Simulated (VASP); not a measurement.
# BeS: on-the-fly training of a machine-learned force field

BeS, F-43m (no. 216), 32 atoms in the cell. PBEsol, machine-learned force field (on-the-fly training); PAW potentials S, Be (PBE set).

Atoms in the training cell: 32; Temperature the field is meant for (K): 500; Ensemble of the training: NpT, Langevin, temperature ramp.

## Input

INCAR:
```
PREC = Normal
ENCUT = 340
EDIFF = 1E-6
ISMEAR = 0
SIGMA = 0.05
ALGO = Normal
LREAL = Auto
LASPH = T
NELM = 80
NELMIN = 4
LWAVE = F
LCHARG = F
GGA = PS
KPAR = 4
IBRION = 0
NSW = 6000
POTIM = 1.5
TEBEG = 150
TEEND = 650
ISYM = 0
MDALGO = 3
LANGEVIN_GAMMA = 10 10
ISIF = 3
RANDOM_SEED = 825116 0 0
LANGEVIN_GAMMA_L = 5
PMASS = 100
ML_LMLFF = T
ML_MODE = train
NWRITE = 0
ML_MCONF = 600
ML_MB = 1200
```

KPOINTS:
```
k-points
0
Monkhorst-Pack
  2 2 2
```

POSCAR:
```
BeS
1.0
   -4.850000000000      4.850000000000      4.850000000000
    4.850000000000     -4.850000000000      4.850000000000
    4.850000000000      4.850000000000     -4.850000000000
S Be
16 16
Direct
    0.740271831231     -0.006496658025      0.486847688118
    0.757705688238      0.253279288479      0.259627784148
    0.749777105662      0.501212980104     -0.008272748511
   -0.005941607556      0.752483222962      0.511799289601
    0.761151968224      0.745327529289      0.753969611651
   -0.007712920616     -0.017909448346      0.238768055452
   -0.007430840381      0.241695248666     -0.006911096396
    0.245963810949      0.499776993066      0.503032737104
   -0.005029905553      0.492370811063      0.757666967837
    0.242862458262      0.747340915353      0.242345500109
    0.249893637029     -0.008210130852     -0.007847804244
    0.491067318543      0.245666836610      0.491635478828
    0.243007692698      0.244639939159      0.734866777436
    0.511671445920      0.497570542585      0.250376986577
    0.494868529331      0.730827628948     -0.010674357668
    0.487970322913     -0.012095088050      0.750474366264
    0.004368312374      0.254506668091      0.746973942958
   -0.002232562053      0.485894311932      0.497257289216
    0.003762421364      0.756912002451      0.242751974880
    0.269012261125      0.007485336983      0.768556364552
    0.001447863961      0.001474522873      0.010426859443
    0.255900029500      0.247113943020      0.507919755182
    0.253637070304      0.504936181593      0.251036553016
    0.500556821896      0.749242099093      0.746800387851
    0.250190579156      0.756178182567     -0.004713090357
    0.484637480349     -0.015964781462      0.484538576761
    0.491763022181      0.249974861240      0.253750704598
    0.746080147267      0.486448275938      0.745577998412
    0.496395579393      0.484729159151     -0.004070629779
    0.747203524285      0.745250885458      0.497963713251
    0.755083789772     -0.003531885242      0.257946471366
    0.737372091823      0.240943876645     -0.019150842458
```

Commands:
```
cat potpaw_PBE.64/S/POTCAR potpaw_PBE.64/Be/POTCAR > POTCAR
# POSCAR: the crystal's sites, moved at random by about 0.06 A along each axis
mpirun -np 4 vasp_std > vasp.out
cp ML_ABN ../ML_AB.train
cp ML_FFN ../ML_FF.train
```

## Result

- MD steps with a DFT calculation: 165
- MD steps: 6000
- Force error on the training data while learning (meV/Å): 6.1
- Energy error on the training data while learning (meV/atom): 0.069
- Last threshold of the force error (eV/Å): 0.0030

Errors on the training data as learning went on:

| MD step | Energy (meV/atom) | Forces (meV/Å) | Stress (kbar) |
|---|---|---|---|
| 1 | 0.301 | 27.2 | 92.18 |
| 4 | 0.012 | 15.3 | 0.02 |
| 8 | 0.017 | 7.5 | 0.04 |
| 13 | 0.020 | 6.3 | 0.06 |
| 260 | 0.065 | 10.3 | 0.22 |
| 906 | 0.066 | 8.2 | 0.18 |
| 2039 | 0.040 | 5.0 | 0.15 |
| 3388 | 0.043 | 4.9 | 0.15 |
| 4011 | 0.051 | 5.1 | 0.14 |
| 4396 | 0.052 | 5.3 | 0.15 |
| 4915 | 0.057 | 5.6 | 0.16 |
| 5306 | 0.065 | 5.8 | 0.16 |
| 5540 | 0.066 | 6.0 | 0.17 |
| 6000 | 0.069 | 6.1 | 0.17 |

DFT calculations in each fifth of the run: 40, 15, 20, 41, 49.

ML_LOGFILE:
```
ML_LOGFILE 0.2.5

* MEMORY INFORMATION ********************

Estimated memory consumption for ML force field generation (MB):

Persistent allocations for force field  :    414.4
|
|-- CMAT for basis  :     52.4
|-- SINV for basis  :     13.1
|-- FMAT for basis  :    316.5
|-- DESC for basis  :      5.9
|-- DESC product matrix  :      6.6

Persistent allocations for ab initio data     :      1.7
|
|-- Ab initio data  :      1.7
|-- Ab initio data (new)  :      0.1

Temporary allocations for sparsification  :    161.6
|
|-- SVD matrices  :    161.5

Other temporary allocations  :     43.4
|
|-- Descriptors  :      6.6
|-- Regression  :     30.3
|-- Prediction  :      6.6

Total memory consumption  :    634.3

********************

* MACHINE LEARNING SETTINGS ********************

General settings
------------------------------------------------------------
Machine learning operation mode in strings (supertag)  :         train (I) ML_MODE
Machine learning operation mode  :             0     ML_ISTART
Machine learning force field type  :        kernel     ML_TYPE
Controls the verbosity of the output at each MD step when machine learning is used  :             1     ML_OUTPUT_MODE
[... 436 lines left out ...]

Program part                                         system clock (sec)       cpu time (sec)
---------------------------------------------------|--------------------|-------------------
Setup (file I/O, parameters,...)                   |              0.503 |              0.423
Descriptor and design matrix                       |            102.523 |             96.754
Sparsification of configurations                   |              4.786 |              4.485
Regression                                         |              7.031 |              6.686
Prediction                                         |            290.119 |            277.559
---------------------------------------------------|--------------------|-------------------
TOTAL                                              |            404.962 |            385.908

********************
```

Limits: These errors are on the data that the field was fitted to, not on fresh structures.

VASP 6.6.1 took 4283 s on 4 cores (Intel Xeon Platinum 8259CL @ 2.50GHz (Skylake/Cascade Lake)), a shared host.
